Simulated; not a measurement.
This input for BaBr2 in the MoSi2-type structure was spoiled on purpose:

```yaml
crystal:
  lattice:
    - [-2.1377739566, 2.1377739566, 5.4558805446]
    - [2.1377739566, -2.1377739566, 5.4558805446]
    - [2.1377739566, 2.1377739566, -5.4558805446]
  atoms:
    - { symbol: Ba, position: [0.0, 0.0, 0.0] }
    - { symbol: Br, position: [0.3467185099, 0.3467185099, 0.0] }
    - { symbol: Br, position: [0.6532814901, 0.6532814901, 0.0] }
basis:
  ecutwfc: 420
  ecutrho_ratio: 4
kpoints:
  mp_grid: { grid: [12, 12, 12] }
hamiltonian:
  xc: pbe
scf:
  occupations: { method: gaussian, width: 0.05 }
  max_iter: 80
output:
  forces: true
  stress: true
total_charge: 10
```

Launched as:
```sh
dft run input.yaml --threads 2 --pin off --max-ram 2662MiB --backend cpu --events-out ev --progress --plain --runs-dir out
```

What the program printed:

SCF trace (energy estimate counted from the last row):
```
iteration   ΔE (eV)  density residual (eV)
        1   -33.999                 6.06e1
        2    -0.380                 1.22e0
        3    -0.304                 5.49e0
        4    -5.569                 1.44e1
        5    -1.761                 7.07e0
        6  -3.5e-03                2.48e-2
        7    -0.256                 1.97e0
        8    -0.052                8.46e-1
        9    -0.013                1.47e-1
       10  -3.3e-03                4.03e-2
       11   1.3e-04                1.29e-4
       12   2.1e-05                1.70e-4
       13   3.4e-05                8.94e-6
       14     0.000                7.03e-7
       15     0.000                5.14e-7
       16     0.000                4.90e-8
```

```
SCF 1 converged in 16 iterations: F = -11536.338299 eV  dr2 = 4.90e-8
SCF converged after 16 iterations
Free energy (F): -11536.338299 eV
E sigma→0 (E₀):  -11536.334854 eV
Entropy (-TS):   -0.006890 eV (-2.297 meV/atom)
Fermi energy:    -1.819622 eV
--- Forces (eV/Å), atoms counted from 1 ---
  atom   1  Ba     0.00000000     0.00000000     0.00000000
  atom   2  Br     0.00000000     0.00000000    -0.80316297
  atom   3  Br     0.00000000     0.00000000     0.80316297
--- Stress (GPa, compression-positive) ---
        5.031884       0.000000       0.000000
        0.000000       5.031884       0.000000
        0.000000       0.000000       7.781971
  P = ⅓ Tr σ = 5.9486 GPa (59.486 kbar)
```

Q: What is wrong with it?

A: A charge that the system can't hold. Against the sound input: total_charge: 10 (the cap on iterations is only a precaution).

The run converged all the same; its pressure of 6 GPa shows the fault against the sound run's. The net charge is balanced by a uniform background. Run time: 14 s on 2 threads of Arm Neoverse V2 (shared host), peak memory 0.47 GiB. The run before the change (PBE, 420 eV, 12×12×12 mesh) gave:

```tsv
run	P (GPa)	gap on the mesh (eV)	cell moment (μB)	largest force component (eV/Å)
sound	0.0	2.45	–	0.002
spoiled	5.9	metal	–	0.803
```

The start was a prototype's sites filled with these elements. The Crystallography Open Database lists the compound in space group Pnma, so this is a trial structure.

Of that run: Semilocal functionals underestimate band gaps, commonly by a third or more.
